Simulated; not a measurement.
Free-standing sheet of LaSBr:

```xyz
3
Lattice="4.1507 0.0000 0.0000 -2.0754 3.5946 0.0000 0.0000 0.0000 32.0000" Properties=species:S:1:pos:R:3 pbc="T T F"
La    0.0000    0.0000   16.2261
S     0.0000    2.3964   17.6121
Br    0.0000    2.3964   14.1618
```

Method: DFT PBE+D3(BJ), scalar-relativistic, plane waves, PAW. Cutoff 420 eV; k points 6×6×1 on the computed 3-atom cell (Γ-centred); Gaussian smearing, width 0.02 eV; no spin polarisation. No periodic images along c.

Without a field its gap is 2.71 eV.

Q: An external electric field is applied along +c with the atoms held. How do the gap, the energy and the largest force respond?

A: 
```csv
field (V/Å),gap,ΔE (meV/cell),largest force (eV/Å)
-0.20,2.74 eV,-16.1,0.110
+0.10,2.70 eV,2.1,0.054
+0.20,2.69 eV,0.1,0.108
+0.35,2.67 eV,-10.3,0.189
```

All gaps are read on the mesh alone; along a band path they come out up to 0.03 eV smaller.

Spin-orbit coupling is left out, which matters for the bands of heavy elements. Empty f levels come out too low without a Hubbard U and can form the conduction band's edge or flat bands above it. The sheet is a generated trial structure of the 1H type, which may not exist.

The energies follow ΔE = −p·F − ½·α·F² with |p| = 0.041 e·Å and α = 0.400 e·Å²/V a cell (5.8 Å³ as a polarisability volume), for clamped atoms.

Wall time of the runs with 3 atoms in the input: PBE+D3(BJ) single point (4 runs), 8.8 to 9.5 s each; PBE+D3(BJ) cell relaxation, 9.3 s. They ran on 2 threads of Arm Neoverse V1. Launch command: `dft run input.yaml --threads 2 --pin off --max-ram 5632MiB --backend cpu --events-out ev --progress --plain --runs-dir out`. This isn't a like-for-like benchmark. The hosts were shared with other jobs. The program was a development build.
